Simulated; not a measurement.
All numbers below come from an electronic-structure code, DFT PBE, scalar-relativistic, plane waves, PAW. All cells share a 420 eV cutoff and Γ-centred k meshes spaced at most about 0.3 Å⁻¹ (about 0.25 or finer for metals, 2π included). No spin polarisation.

These are static total energies at zero pressure.

Compare these two cells of ZrB₂W₃, each relaxed at this level.

1.

```
Zr B W
1.0
     4.10088    0.00000    0.00000
    -2.05044    3.55147    0.00000
     0.00000    0.00000    5.95402
Zr B W
1 2 3
Direct
  0.00000 0.00000 0.00000
  0.66667 0.33333 0.73168
  0.33333 0.66667 0.26832
  0.66667 0.33333 0.32925
  0.33333 0.66667 0.67075
  0.00000 0.00000 0.50000
```

2.

```
Zr B W
1.0
     3.02684   -4.62536    0.00000
     3.02684    4.62536    0.00000
     0.00000    0.00000    3.07111
Zr B W
1 2 3
Direct
  0.50000 0.50000 0.00000
  0.23826 0.76174 0.00000
  0.76174 0.23826 0.00000
  0.00000 0.00000 0.00000
  0.50000 0.00000 0.50000
  0.00000 0.50000 0.50000
```

Problem. Which is lower in energy, and by how much?

Solution. Cell 2 is lower, by 0.32 eV/atom. Cell 1 has space group P-3m1 (No. 164), 14.5 Å³/atom and no gap on its mesh; cell 2 has space group Cmmm (No. 65), 14.3 Å³/atom and no gap. Counting B atoms around W and Zr (those within 1.25 times the shortest such distance or 1.15 times the sum of covalent radii; a slash parts the counts of unlike sites), cell 1 has Zr 6, W 4/6 and cell 2 has Zr 2, W 2/4. In cell 1, Zr is surrounded by 6 B at 2.86 Å and 8 W at 2.98–3.07 Å; around B lie 4 W at 2.40 Å, 3 W at 2.74 Å and 3 Zr at 2.86 Å; around W on a site of symmetry 3m lie 4 B at 2.40 Å, 3 W at 2.58 Å, 3 Zr at 3.07 Å and 3 W at 3.12 Å; 1 more site not described. In cell 2, around Zr lie 2 B at 2.42 Å, 10 W at 3.03–3.16 Å and 2 Zr at 3.07 Å; around B lie 5 W at 2.16–2.20 Å and 1 Zr at 2.42 Å; W on a site of symmetry mmm is surrounded by 2 B at 2.20 Å, 2 Zr at 3.03 Å and 10 W at 3.07–3.16 Å; 1 more site not described. Both come from invented guesses. The lowest form computed isn't among them: it has space group P6/mmm (No. 191), 14.3 Å³/atom and lies 73 meV/atom below the best shown.

Spin–orbit coupling, which can matter for W, is left out. Cells relaxed within their symmetry can be saddle points. Some structure types and database cells were kept out of the candidates from the start, so a known form may be missing.
